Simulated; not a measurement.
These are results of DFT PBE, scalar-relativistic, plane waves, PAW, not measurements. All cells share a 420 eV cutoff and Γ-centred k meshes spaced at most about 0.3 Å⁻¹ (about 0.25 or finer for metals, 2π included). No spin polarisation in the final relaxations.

Temperature and zero-point effects are left out.

Two relaxed structures of HfNbO2:

A. Space group R-3m (No. 166), trigonal, a = 3.352 Å, c = 14.482 Å. Around Hf lie 6 O at 2.22 Å and 6 Nb at 3.09 Å; Nb is surrounded by 6 O at 2.34 Å and 6 Hf at 3.09 Å; O has 3 Hf at 2.22 Å and 3 Nb at 2.34 Å.

B. Space group R-3m (No. 166), trigonal, a = 2.898 Å, c = 19.053 Å. Around Hf lie 6 O at 2.34 Å, 6 Hf at 2.90 Å and 6 Nb at 3.59 Å; around Nb lie 6 O at 2.28 Å, 6 Nb at 2.90 Å and 6 Hf at 3.59 Å; O has 3 Nb at 2.28 Å and 3 Hf at 2.34 Å.

**Question.** Which form is favoured at zero pressure, and by what margin per atom?

**Answer.** B is lower, by 115 meV/atom. A has Hf and Nb ordered on rock salt sites, space group R-3m (No. 166), 11.7 Å³/atom and no gap on its mesh; B has space group R-3m (No. 166), 11.5 Å³/atom and no gap. Both come from invented guesses.

Spin–orbit coupling, which can matter for Hf, is left out. In R-3m at 11.7 Å³/atom, R-3m at 11.5 Å³/atom an odd number of electrons in the primitive cell allows no gap without spin; a larger cell or a magnetic state could open one. Cells relaxed within their symmetry can be saddle points.

Timing: of two of the runs behind this (PBE cell relaxation; inputs of 4 atoms), the shorter took 9.7 min of wall time and the longer 12 min, on one thread of AMD EPYC (Zen 3). Launch command: `dft run input.yaml --threads 1 --pin off --max-ram 2560MiB --backend cpu --events-out ev --progress --plain --runs-dir out`. The hosts were shared, and the program was a development build.
